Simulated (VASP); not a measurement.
# From an unnamed-code input to VASP: BeS (distorted zincblende)

Unnamed-code input

```yaml
crystal:
  lattice:
    - [-0.0083, 2.4096, 2.3793]
    - [2.488, 0.0256, 2.3454]
    - [2.5222, 2.41, -0.0087]
  atoms:
    - { symbol: Be, position: [0.9581, 0.9745, 0.0326] }
    - { symbol: S, position: [0.2215, 0.2646, 0.2505] }
kpoints:
  mp_grid: { grid: [8, 8, 8] }
hamiltonian:
  xc: lda
scf:
  occupations: { method: fermi_dirac, width: 0.02 }
  n_extra_bands: 4
output:
  forces: true
  stress: true
  eigenvalues: true
```

Task: Write VASP inputs for this cell and level of theory.

Result: 

INCAR

```
NELM = 120
SIGMA = 0.02
LELF = .TRUE.
ENCUT = 520
NBANDS = 11
EDIFF = 1E-7
ISIF = 2
NSW = 0
LASPH = .TRUE.
PREC = Accurate
IBRION = -1
LREAL = .FALSE.
ISMEAR = -1
LCHARG = .TRUE.
LWAVE = .FALSE.
GGA = CA
```

KPOINTS

```
KPOINTS created by Atomic Simulation Environment
0
Gamma
8 8 8
0 0 0
```

POSCAR

```
Be S
 1.0000000000000000
    -0.0083000000000000    2.4096000000000002    2.3793000000000002
     2.4880000000000000    0.0256000000000000    2.3454000000000002
     2.5222000000000002    2.4100000000000001   -0.0087000000000000
 Be  S
   1   1
Cartesian
  2.4988274900000000  2.4121509600000000  4.5649160100000001
  1.2882974500000000  1.1442051600000001  1.1454284400000001
```

VASP ran with the recommended LDA PAW datasets (8 valence electrons in the cell). Other inputs would serve too.

```tsv
	unnamed code	VASP
gap between bands v and c on the k mesh	2.39 eV	2.40 eV
least direct gap on the k mesh	4.95 eV	4.97 eV
pressure	-1.6 GPa	-1.6 GPa
largest force	1.36 eV/Å	1.35 eV/Å
```

Datasets and cutoffs are each program's own. VASP's cell holds 8 valence electrons and the unnamed code's 8. LDA means the Perdew–Zunger form with relativistic exchange in VASP and the Perdew–Wang form in the unnamed code. The unnamed code's stress includes a Pulay correction; VASP's doesn't.

The LDA single point behind this (2 atoms in its input) took 29 s of wall time on one MPI rank of Intel Xeon 6975P-C. The command was `mpirun -np 1 vasp_std`. The host was shared, so the time is rough.
